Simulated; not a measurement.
Single point with r2SCAN, no spin polarisation. Cutoff 500 eV, PAW datasets, 6×6×5 Γ-centred k mesh, fermi-dirac filling (width 0.1 eV).

Computed maps in the lattice plane spanned by a (left to right, 6.65 Å, 20 points from zero) and b (bottom to top, 6.65 Å, 20 points from zero), 60° apart, at height 0.234 along c. The fields are smooth PAW ones with compensation charges, not the true ones near nuclei.

Valence density. Digits on a logarithmic scale: 0 up to 0.03 e/Å³, each further digit a factor of 1.6, 9 from 1.3 e/Å³ up:
```
55667899997521123456
66555689997531124556
66544567776532235667
77643345565431245788
98653222344321246799
99864211122210135799
99975310112110024699
99976421123332113579
99976422235554321357
67765432356776542235
45555432357999764212
12333322357999975311
01222222356999997521
11223322245799998642
22344443234679998653
33456655323467887754
44567776532245667665
55668999753223456666
56678999975211234565
55667999996410123455
```

Task: The cell is SiSnSe₃. Which atoms lie within 0.2 Å of this plane, and where (fractions of a and b)?

Result: Se at (0.00, 0.66), Se at (0.34, 0.00), Se at (0.66, 0.34). The whole cell:
```
Sn Si Se
1.0
     3.32530    5.75958    0.00000
    -3.32530    5.75958    0.00000
     0.00000    0.00000    6.70632
Sn Si Se
1 1 3
Direct
  0.33330 0.33340 0.49990
  0.00000 0.00000 0.33820
  0.00000 0.66010 0.23403
  0.33990 0.00000 0.23403
  0.66010 0.33990 0.23403
```

Origin: a known structure type with other elements, at an estimated volume, so it need not be a known compound. Caveats: the exchange-correlation potential is rough where the density is thin; atoms or cell far from equilibrium.

Timing: the run behind this (5 atoms in its input) needed 3.1 min of wall time on one thread (processor not recorded). The program was a development build.
